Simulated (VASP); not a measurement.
# In: molecular dynamics of the melt

In, I4/mmm (no. 139), 36 atoms in the cell. PBE, molecular dynamics; PAW potentials In (PBE set).

Ensemble: NVT; Target temperature (K): 580; Tags of the pair correlation: defaults; Volume scaled by: 1.13.

## Input

INCAR.step1:
```
SYSTEM = In
GGA = PE ; PREC = Normal
ENCUT = 260 ; EDIFF = 1E-5
NELMIN = 4 ; NELM = 60
ALGO = Fast ; LREAL = Auto
LASPH = .TRUE. ; ISMEAR = -1
SIGMA = 0.05 ; ISYM = 0
LWAVE = .FALSE. ; LCHARG = .FALSE.
IBRION = 0 ; POTIM = 4.0
ISIF = 2 ; RANDOM_SEED = 345784 0 0
NSW = 150 ; TEBEG = 950
TEEND = 950 ; MDALGO = 0
SMASS = -1 ; NBLOCK = 5
KPAR = 4 ; NCORE = 2
```

INCAR.step2, as INCAR.step1 but for:
```
- NSW = 150
- TEEND = 950
+ NSW = 100
+ TEEND = 580
```

INCAR.step3, as INCAR.step2 but for:
```
- NSW = 100
- TEBEG = 950
- MDALGO = 0
- SMASS = -1
- NBLOCK = 5
+ NSW = 280
+ TEBEG = 580
+ MDALGO = 2
+ SMASS = 0
```

KPOINTS:
```
k-points
0
Monkhorst-Pack
  2 2 2
```

POSCAR.step1:
```
In
1.0
   10.1583465206      0.0000000000      0.0000000000
    0.0000000000     10.1583465206      0.0000000000
    0.0000000000      0.0000000000     10.3062301111
In
36
Direct
    0.0000000000      0.0000000000      0.0000000000
    0.0000000000      0.0000000000      0.5000000000
    0.0000000000      0.3333333333      0.0000000000
    0.0000000000      0.3333333333      0.5000000000
    0.0000000000      0.6666666667      0.0000000000
    0.0000000000      0.6666666667      0.5000000000
    0.3333333333      0.0000000000      0.0000000000
    0.3333333333      0.0000000000      0.5000000000
    0.3333333333      0.3333333333      0.0000000000
    0.3333333333      0.3333333333      0.5000000000
    0.3333333333      0.6666666667      0.0000000000
    0.3333333333      0.6666666667      0.5000000000
    0.6666666667      0.0000000000      0.0000000000
    0.6666666667      0.0000000000      0.5000000000
    0.6666666667      0.3333333333      0.0000000000
    0.6666666667      0.3333333333      0.5000000000
    0.6666666667      0.6666666667      0.0000000000
    0.6666666667      0.6666666667      0.5000000000
    0.1666666667      0.1666666667      0.2500000000
    0.1666666667      0.1666666667      0.7500000000
    0.1666666667      0.5000000000      0.2500000000
    0.1666666667      0.5000000000      0.7500000000
    0.1666666667      0.8333333333      0.2500000000
    0.1666666667      0.8333333333      0.7500000000
    0.5000000000      0.1666666667      0.2500000000
    0.5000000000      0.1666666667      0.7500000000
    0.5000000000      0.5000000000      0.2500000000
    0.5000000000      0.5000000000      0.7500000000
    0.5000000000      0.8333333333      0.2500000000
    0.5000000000      0.8333333333      0.7500000000
    0.8333333333      0.1666666667      0.2500000000
    0.8333333333      0.1666666667      0.7500000000
    0.8333333333      0.5000000000      0.2500000000
    0.8333333333      0.5000000000      0.7500000000
    0.8333333333      0.8333333333      0.2500000000
    0.8333333333      0.8333333333      0.7500000000
```

Commands (each step's output is kept before the next begins):
```
cat potpaw_PBE.64/In/POTCAR > POTCAR
cp INCAR.step1 INCAR
cp POSCAR.step1 POSCAR
mpirun -np 8 vasp_std > vasp.out
cp CONTCAR POSCAR
cp INCAR.step2 INCAR
mpirun -np 8 vasp_std > vasp.out
cp CONTCAR POSCAR
cp INCAR.step3 INCAR
mpirun -np 8 vasp_std > vasp.out
```

## Result

- First-shell coordination: In-In 12.2
- Mean pressure (GPa): 0.77
- Mean temperature (K): 583
- Spread of the conserved energy (meV/atom): 0.11
- Rise of the mean potential energy above the start (meV/atom): -25.6
- Electronic steps per ionic step after the first: 4.0

Course of the run:

| Time (fs) | Temperature (K) | Potential energy less the first (meV/atom) | Conserved energy less the first (meV/atom) |
|---|---|---|---|
| 4 | 568 | 0.0 | 0.00 |
| 88 | 633 | -17.3 | 0.03 |
| 172 | 548 | -34.3 | 0.01 |
| 256 | 584 | -14.2 | -0.02 |
| 352 | 599 | -9.9 | -0.00 |
| 436 | 572 | -28.4 | 0.02 |
| 520 | 536 | -38.5 | 0.04 |
| 604 | 616 | -27.7 | 0.05 |
| 688 | 536 | -30.7 | 0.07 |
| 772 | 560 | -30.1 | 0.06 |
| 868 | 670 | -26.6 | 0.05 |
| 952 | 541 | -35.5 | 0.06 |
| 1036 | 490 | -16.4 | 0.07 |
| 1120 | 731 | -25.5 | 0.03 |

First peak of the pair correlation:

| Pair | Distance (Å) | Height | First minimum (Å) | Coordination |
|---|---|---|---|---|
| In-In | 3.21 | 2.40 | 4.38 | 12.2 |

Mean square displacement (Å²):

| Time (fs) | In |
|---|---|
| 4 | 0.00 |
| 52 | 0.03 |
| 100 | 0.10 |
| 148 | 0.20 |
| 196 | 0.29 |
| 248 | 0.39 |
| 296 | 0.47 |
| 344 | 0.55 |
| 392 | 0.62 |
| 440 | 0.69 |

REPORT:
```
MDALGO =   2
               SCALING =       0
                 CNEXP =     9.000   14.000
           RANDOM_SEED =            345784                0                0

   original number of atomic DOF:        105
   number of independent constraints:      0
   number of active DOF:                 105

========================================
         MD step No.       1
========================================

  >Energies
                    E_tot             E_pot             E_kin               EPS                ES
   e_b>   -0.79341965E+02   -0.87158782E+02    0.25688288E+01    0.00000000E+00    0.52479879E+01

  >Temperature
               T_sim     T_inst
   tmprt>    580.000    567.806

  >Thermostat:
           s(n+1) sdot(n+1)      s(n)   sdot(n)        Qs
   s_b>   0.99984  -0.00031   1.00000   0.00000   0.63638

           RANDOM_SEED =            345784                0                0

[... steps left out ...]

========================================
         MD step No.     280
========================================

  >Energies
                    E_tot             E_pot             E_kin               EPS                ES
   e_b>   -0.79340878E+02   -0.88076889E+02    0.33068305E+01    0.57850589E-01    0.53713299E+01

  >Temperature
               T_sim     T_inst
   tmprt>    580.000    730.932

  >Thermostat:
           s(n+1) sdot(n+1)      s(n)   sdot(n)        Qs
   s_b>   1.04147   0.01944   1.02350   0.01649   0.63638

           RANDOM_SEED =            345784                0                0
```

REPORT.step1:
```
RANDOM_SEED =            345784                0                0

           RANDOM_SEED =            345784                0                0

           RANDOM_SEED =            345784                0                0

           RANDOM_SEED =            345784                0                0

           RANDOM_SEED =            345784                0                0

           RANDOM_SEED =            345784                0                0

           RANDOM_SEED =            345784                0                0

           RANDOM_SEED =            345784                0                0

           RANDOM_SEED =            345784                0                0

           RANDOM_SEED =            345784                0                0

           RANDOM_SEED =            345784                0                0

           RANDOM_SEED =            345784                0                0

           RANDOM_SEED =            345784                0                0

           RANDOM_SEED =            345784                0                0

           RANDOM_SEED =            345784                0                0

[... 9 lines left out ...]

           RANDOM_SEED =            345784                0                0

           RANDOM_SEED =            345784                0                0

           RANDOM_SEED =            345784                0                0

           RANDOM_SEED =            345784                0                0

           RANDOM_SEED =            345784                0                0

           RANDOM_SEED =            345784                0                0

           RANDOM_SEED =            345784                0                0

           RANDOM_SEED =            345784                0                0

           RANDOM_SEED =            345784                0                0

           RANDOM_SEED =            345784                0                0

           RANDOM_SEED =            345784                0                0
```

REPORT.step2:
```
RANDOM_SEED =            345784                0                0

           RANDOM_SEED =            345784                0                0

           RANDOM_SEED =            345784                0                0

           RANDOM_SEED =            345784                0                0

           RANDOM_SEED =            345784                0                0

           RANDOM_SEED =            345784                0                0

           RANDOM_SEED =            345784                0                0

           RANDOM_SEED =            345784                0                0

           RANDOM_SEED =            345784                0                0

           RANDOM_SEED =            345784                0                0

           RANDOM_SEED =            345784                0                0

           RANDOM_SEED =            345784                0                0

           RANDOM_SEED =            345784                0                0

           RANDOM_SEED =            345784                0                0

           RANDOM_SEED =            345784                0                0

           RANDOM_SEED =            345784                0                0

           RANDOM_SEED =            345784                0                0

           RANDOM_SEED =            345784                0                0

           RANDOM_SEED =            345784                0                0

           RANDOM_SEED =            345784                0                0

           RANDOM_SEED =            345784                0                0
```

OSZICAR:
```
N       E                     dE             d eps       ncg     rms          rms(c)
DAV:   1     0.255206244411E+03    0.25521E+03   -0.21402E+04   584   0.631E+02
DAV:   2    -0.565324687540E+02   -0.31174E+03   -0.29801E+03   670   0.112E+02
DAV:   3    -0.871991458401E+02   -0.30667E+02   -0.29406E+02   728   0.343E+01
DAV:   4    -0.881851728566E+02   -0.98603E+00   -0.97143E+00   712   0.657E+00
DAV:   5    -0.882075080441E+02   -0.22335E-01   -0.22269E-01   712   0.106E+00    0.146E+01
RMM:   6    -0.875313976394E+02    0.67611E+00   -0.28826E-01   584   0.978E-01    0.852E+00
RMM:   7    -0.871604741566E+02    0.37092E+00   -0.49529E-01   584   0.148E+00    0.566E-01
RMM:   8    -0.871564477455E+02    0.40264E-02   -0.78545E-02   587   0.724E-01    0.439E-01
RMM:   9    -0.871581846215E+02   -0.17369E-02   -0.23971E-02   617   0.369E-01    0.324E-01
RMM:  10    -0.871585788525E+02   -0.39423E-03   -0.47887E-03   643   0.163E-01    0.167E-01
RMM:  11    -0.871587844314E+02   -0.20558E-03   -0.13078E-03   621   0.876E-02    0.843E-02
RMM:  12    -0.871588009580E+02   -0.16527E-04   -0.29632E-04   639   0.392E-02    0.684E-02
[... left out ...]
    272 T=   695. E= -.79340167E+02 F= -.87851785E+02 E0= -.87797665E+02  EK= 0.31459E+01 SP= 0.53E+01 SK= 0.38E-01
    279 T=   753. E= -.79341183E+02 F= -.88079530E+02 E0= -.88023979E+02  EK= 0.34085E+01 SP= 0.53E+01 SK= 0.36E-01
[... last step whole ...]
       N       E                     dE             d eps       ncg     rms          rms(c)
DAV:   1    -0.880767168725E+02    0.28106E-02   -0.99547E-03  1023   0.782E-01    0.900E-03
RMM:   2    -0.880768575939E+02   -0.14072E-03   -0.14729E-03   584   0.660E-02    0.369E-03
RMM:   3    -0.880768851614E+02   -0.27567E-04   -0.26067E-04   610   0.289E-02    0.452E-03
RMM:   4    -0.880768886208E+02   -0.34594E-05   -0.36497E-05   429   0.118E-02
    280 T=   731. E= -.79340878E+02 F= -.88076889E+02 E0= -.88020472E+02  EK= 0.33068E+01 SP= 0.54E+01 SK= 0.58E-01
```

OSZICAR.step1:
```
N       E                     dE             d eps       ncg     rms          rms(c)
DAV:   1     0.235644102021E+03    0.23564E+03   -0.21322E+04   584   0.629E+02
DAV:   2    -0.622517678175E+02   -0.29790E+03   -0.28429E+03   669   0.108E+02
DAV:   3    -0.918518567800E+02   -0.29600E+02   -0.28509E+02   752   0.332E+01
DAV:   4    -0.926935728301E+02   -0.84172E+00   -0.83161E+00   720   0.581E+00
DAV:   5    -0.927072113557E+02   -0.13639E-01   -0.13617E-01   720   0.861E-01    0.116E+01
RMM:   6    -0.923366503383E+02    0.37056E+00   -0.65885E-02   584   0.601E-01    0.668E+00
RMM:   7    -0.920684065055E+02    0.26824E+00   -0.21938E-01   584   0.108E+00    0.566E-01
RMM:   8    -0.920711457114E+02   -0.27392E-02   -0.42862E-02   586   0.534E-01    0.195E-01
RMM:   9    -0.920715371198E+02   -0.39141E-03   -0.49246E-03   606   0.182E-01    0.757E-02
RMM:  10    -0.920716212059E+02   -0.84086E-04   -0.80647E-04   602   0.831E-02    0.986E-02
RMM:  11    -0.920715827654E+02    0.38441E-04   -0.12154E-04   573   0.290E-02    0.459E-02
RMM:  12    -0.920715994691E+02   -0.16704E-04   -0.53327E-05   478   0.177E-02    0.309E-02
[... left out ...]
    145 T=   959. E= -.82493794E+02 F= -.86833538E+02 E0= -.86754991E+02  EK= 0.43397E+01 SP= 0.00E+00 SK= 0.00E+00
    149 T=   949. E= -.82532619E+02 F= -.86827460E+02 E0= -.86751116E+02  EK= 0.42948E+01 SP= 0.00E+00 SK= 0.00E+00
[... last step whole ...]
       N       E                     dE             d eps       ncg     rms          rms(c)
DAV:   1    -0.868323603588E+02   -0.49051E-02   -0.14641E-02  1014   0.885E-01    0.140E-02
RMM:   2    -0.868325510705E+02   -0.19071E-03   -0.19767E-03   584   0.762E-02    0.379E-03
RMM:   3    -0.868325880646E+02   -0.36994E-04   -0.34634E-04   627   0.335E-02    0.430E-03
RMM:   4    -0.868325933183E+02   -0.52537E-05   -0.54158E-05   457   0.141E-02
    150 T=   951. E= -.82532402E+02 F= -.86832593E+02 E0= -.86756974E+02  EK= 0.43002E+01 SP= 0.00E+00 SK= 0.00E+00
```

OSZICAR.step2:
```
N       E                     dE             d eps       ncg     rms          rms(c)
DAV:   1     0.252671409681E+03    0.25267E+03   -0.21270E+04   584   0.628E+02
DAV:   2    -0.570586555293E+02   -0.30973E+03   -0.29699E+03   669   0.112E+02
DAV:   3    -0.869558226215E+02   -0.29897E+02   -0.28625E+02   720   0.338E+01
DAV:   4    -0.879469270102E+02   -0.99110E+00   -0.97324E+00   704   0.660E+00
DAV:   5    -0.879755349877E+02   -0.28608E-01   -0.28540E-01   712   0.116E+00    0.149E+01
RMM:   6    -0.872223595085E+02    0.75318E+00   -0.42090E-01   584   0.108E+00    0.870E+00
RMM:   7    -0.868469078442E+02    0.37545E+00   -0.55872E-01   584   0.149E+00    0.563E-01
RMM:   8    -0.868393993921E+02    0.75085E-02   -0.87217E-02   589   0.755E-01    0.477E-01
RMM:   9    -0.868413677453E+02   -0.19684E-02   -0.25694E-02   631   0.373E-01    0.410E-01
RMM:  10    -0.868418140763E+02   -0.44633E-03   -0.47760E-03   628   0.160E-01    0.270E-01
RMM:  11    -0.868419639791E+02   -0.14990E-03   -0.17720E-03   630   0.983E-02    0.483E-02
RMM:  12    -0.868419901270E+02   -0.26148E-04   -0.38199E-04   632   0.438E-02    0.414E-02
[... left out ...]
     97 T=   591. E= -.84590176E+02 F= -.87265072E+02 E0= -.87197130E+02  EK= 0.26749E+01 SP= 0.00E+00 SK= 0.00E+00
     99 T=   581. E= -.84590192E+02 F= -.87217115E+02 E0= -.87149372E+02  EK= 0.26269E+01 SP= 0.00E+00 SK= 0.00E+00
[... last step whole ...]
       N       E                     dE             d eps       ncg     rms          rms(c)
DAV:   1    -0.871879611840E+02    0.29151E-01   -0.69642E-03  1021   0.706E-01    0.810E-03
RMM:   2    -0.871880526737E+02   -0.91490E-04   -0.96847E-04   585   0.542E-02    0.323E-03
RMM:   3    -0.871880707147E+02   -0.18041E-04   -0.17172E-04   591   0.240E-02    0.331E-03
RMM:   4    -0.871880731670E+02   -0.24523E-05   -0.26083E-05   396   0.998E-03
    100 T=   574. E= -.84590026E+02 F= -.87188073E+02 E0= -.87120481E+02  EK= 0.25980E+01 SP= 0.00E+00 SK= 0.00E+00
```

Limits: 1120 fs of 36 atoms are too short for converged averages.

VASP 6.6.1 took 6297 s on 8 cores (Intel Xeon Platinum 8259CL @ 2.50GHz (Skylake/Cascade Lake)), a shared host.
